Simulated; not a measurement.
**MgZrC: rattling a relaxed structure**

The structure comes from a generated guess, relaxed at this level; another structure or a mixture of phases may lie lower.

Method: DFT PBE, scalar-relativistic, plane waves, PAW. Plane waves to 420 eV, a k mesh through Γ of 18×18×10 on the computed 3-atom cell and Gaussian smearing (0.10 eV); no spin polarisation.

The cell below (3 atoms, space group P3m1 (No. 156)) is relaxed within its symmetry.

```yaml
crystal:
  lattice:
    - [3.38256, 0.00000, 0.00000]
    - [-1.69128, 2.92938, 0.00000]
    - [0.00000, 0.00000, 5.22913]
  atoms:
    - { symbol: Mg, position: [0.33333, 0.66667, 0.57547] }
    - { symbol: Zr, position: [0.66667, 0.33333, 0.11658] }
    - { symbol: C, position: [0.00000, 0.00000, 0.30796] }
```

For the test a repeat of it with 6 atoms (edges 3.38, 5.23, 5.86 Å) was strained at random (σ = 1.5 % a component), the atoms were moved at random (σ = 0.15 Å), and all was relaxed again on a coarse 6×4×4 mesh (in the run’s order of axes) with 0.20 eV smearing, with no symmetry imposed.

Question: Does it come back?

Answer: It returns, within 1 meV/atom of the unmoved cell on that mesh and with the same symmetry when read at 0.1 Å (Cm at 0.01 Å, so small strains and shifts remain). No instability shows in this cell; modes of other wave vectors, which need another repeat, aren't tested. Another cell of MgZrC relaxed alike, in P4/mmm, lies 138 meV/atom lower, so this cell isn't the stable form at this level.

Wall times, where recorded: PBE single point (6 atoms), 10 s; PBE cell relaxation (3 runs, 3 to 6 atoms), 40 s to 1.7 min each. They ran on one thread of Arm Neoverse V1. Launch command: `dft run input.yaml --threads 1 --pin off --max-ram 2560MiB --backend cpu --events-out ev --progress --plain --runs-dir out`. The times give a sense of scale, and aren't a controlled comparison. The hosts were shared with other jobs. The program was a development build.
